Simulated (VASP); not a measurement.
# Zn₃₁S₃₂: screened Coulomb integrals of an active space by constrained RPA

Zn₃₁S₃₂, defect, 63 atoms in the cell. PBE, constrained RPA for the effective Coulomb interaction; PAW potentials Zn_GW, S_GW (PBE set).

Target states: the levels about the Fermi energy that stand apart from the rest (chosen by energy alone, so states of the host may be among them); Empty bands asked for: 260; Cutoff of the response function (eV): 80.

## Input

INCAR.step1:
```
SYSTEM = Zn31S32
ALGO = Fast ; EDIFF = 1E-5
EDIFFG = -0.04 ; ENCUT = 330
GGA = PE ; IBRION = 2
ISMEAR = 0 ; ISPIN = 2
ISYM = 0 ; LASPH = .TRUE.
LCHARG = .FALSE. ; LREAL = Auto
LWAVE = .FALSE. ; MAGMOM = 63*0.05
NELM = 80 ; NSW = 25
PREC = Normal ; SIGMA = 0.05
```

INCAR.step2:
```
SYSTEM = Zn31S32
ALGO = Normal ; EDIFF = 1E-7
ENCUT = 330 ; GGA = PE
ISMEAR = -1 ; ISYM = 0
LASPH = .TRUE. ; LCHARG = .FALSE.
LWAVE = .TRUE. ; NELM = 150
PREC = Accurate ; SIGMA = 0.05
```

INCAR.step3, as INCAR.step2 but for:
```
- NELM = 150
+ LOPTICS = .TRUE.
+ NBANDS = 542
+ NELM = 40
+ NELMIN = 12
```

INCAR.step4:
```
SYSTEM = Zn31S32
ALGO = CRPA ; ENCUT = 330
ENCUTGW = 80 ; GGA = PE
ISMEAR = -1 ; ISYM = 0
LASPH = .TRUE. ; LCHARG = .FALSE.
LOCALIZED_BASIS = BLOCH ; LWAVE = .FALSE.
NBANDS = 544 ; NCRPA_BANDS = 281 282 283
NTARGET_STATES = 281 282 283 ; PREC = Accurate
PRECFOCK = Fast ; SIGMA = 0.05
```

KPOINTS:
```
k-points
0
Gamma
  1 1 1
```

POSCAR.step1:
```
Zn31S32
1.0
   10.8080000000      0.0000000000      0.0000000000
    0.0000000000     10.8080000000      0.0000000000
    0.0000000000      0.0000000000     10.8080000000
Zn S
31 32
Direct
    0.1250000000      0.6250000000      0.3750000000
    0.1250000000      0.3750000000      0.6250000000
    0.3750000000      0.3750000000      0.3750000000
    0.6250000000      0.6250000000      0.3750000000
    0.8750000000      0.8750000000      0.3750000000
    0.1250000000      0.1250000000      0.3750000000
    0.6250000000      0.3750000000      0.6250000000
    0.8750000000      0.6250000000      0.6250000000
    0.1250000000      0.8750000000      0.6250000000
    0.8750000000      0.3750000000      0.8750000000
    0.1250000000      0.6250000000      0.8750000000
    0.1250000000      0.3750000000      0.1250000000
    0.3750000000      0.8750000000      0.3750000000
    0.6250000000      0.1250000000      0.3750000000
    0.3750000000      0.6250000000      0.6250000000
    0.6250000000      0.8750000000      0.6250000000
    0.8750000000      0.1250000000      0.6250000000
    0.3750000000      0.3750000000      0.8750000000
    0.6250000000      0.6250000000      0.8750000000
    0.8750000000      0.8750000000      0.8750000000
    0.1250000000      0.1250000000      0.8750000000
    0.6250000000      0.3750000000      0.1250000000
    0.8750000000      0.6250000000      0.1250000000
    0.1250000000      0.8750000000      0.1250000000
    0.3750000000      0.1250000000      0.6250000000
    0.3750000000      0.8750000000      0.8750000000
    0.6250000000      0.1250000000      0.8750000000
    0.3750000000      0.6250000000      0.1250000000
    0.6250000000      0.8750000000      0.1250000000
    0.8750000000      0.1250000000      0.1250000000
    0.3750000000      0.1250000000      0.1250000000
    0.5000000000      0.0000000000      0.0000000000
    0.7500000000      0.2500000000      0.0000000000
    0.7500000000      0.0000000000      0.2500000000
    0.0000000000      0.0000000000      0.0000000000
    0.2500000000      0.2500000000      0.0000000000
    0.5000000000      0.5000000000      0.0000000000
    0.7500000000      0.7500000000      0.0000000000
    0.2500000000      0.0000000000      0.2500000000
    0.5000000000      0.2500000000      0.2500000000
    0.7500000000      0.5000000000      0.2500000000
    0.5000000000      0.0000000000      0.5000000000
    0.7500000000      0.2500000000      0.5000000000
    0.7500000000      0.0000000000      0.7500000000
    0.0000000000      0.5000000000      0.0000000000
    0.2500000000      0.7500000000      0.0000000000
    0.0000000000      0.2500000000      0.2500000000
    0.2500000000      0.5000000000      0.2500000000
    0.5000000000      0.7500000000      0.2500000000
    0.0000000000      0.0000000000      0.5000000000
    0.2500000000      0.2500000000      0.5000000000
    0.5000000000      0.5000000000      0.5000000000
    0.7500000000      0.7500000000      0.5000000000
    0.2500000000      0.0000000000      0.7500000000
    0.5000000000      0.2500000000      0.7500000000
    0.7500000000      0.5000000000      0.7500000000
    0.0000000000      0.7500000000      0.2500000000
    0.0000000000      0.5000000000      0.5000000000
    0.2500000000      0.7500000000      0.5000000000
    0.0000000000      0.2500000000      0.7500000000
    0.2500000000      0.5000000000      0.7500000000
    0.5000000000      0.7500000000      0.7500000000
    0.0000000000      0.7500000000      0.7500000000
```

Commands (each step's output is kept before the next begins):
```
cat potpaw_PBE.64/Zn_GW/POTCAR potpaw_PBE.64/S_GW/POTCAR > POTCAR
cp INCAR.step1 INCAR
cp POSCAR.step1 POSCAR
mpirun -np 8 vasp_gam > vasp.out
cp CONTCAR POSCAR
rm WAVECAR CHG
cp INCAR.step2 INCAR
mpirun -np 8 vasp_std > vasp.out
cp INCAR.step3 INCAR
mpirun -np 8 vasp_std > vasp.out
cp INCAR.step4 INCAR
mpirun -np 8 vasp_std > vasp.out
```

## Result

- Screened Coulomb integral, mean over all pairs of target states (eV): 0.59
- Bare Coulomb integral, mean over all pairs (eV): 4.02

Target levels:

| Band | Energy (eV) | Occupation |
|---|---|---|
| 281 | 3.27 | 0.67 |
| 282 | 3.27 | 0.67 |
| 283 | 3.27 | 0.67 |

Screened density-density integrals (eV):

| Band | 281 | 282 | 283 |
|---|---|---|---|
| 281 | 0.64 | 0.57 | 0.55 |
| 282 | 0.57 | 0.61 | 0.57 |
| 283 | 0.55 | 0.57 | 0.64 |

Screened exchange integrals (eV):

| Band | 281 | 282 | 283 |
|---|---|---|---|
| 281 | 0.64 | 0.04 | 0.02 |
| 282 | 0.04 | 0.61 | 0.04 |
| 283 | 0.02 | 0.04 | 0.64 |

Bare density-density integrals (eV):

| Band | 281 | 282 | 283 |
|---|---|---|---|
| 281 | 4.18 | 4.00 | 3.88 |
| 282 | 4.00 | 4.06 | 4.00 |
| 283 | 3.88 | 4.00 | 4.18 |

Limits: bands 281, 282 and 283 have equal energies, and equal levels are mixed arbitrarily, so single integrals with them aren't fixed; at Gamma alone the cell of 63 atoms responds, the targets' own transitions included, like a medium with a dielectric constant of 8.0, and the screened values are too low where the host's own constant is smaller; no larger cell was tried.

VASP 6.6.1 took 2715 s on 8 cores (Intel Xeon Platinum 8259CL @ 2.50GHz (Skylake/Cascade Lake)), a shared host.
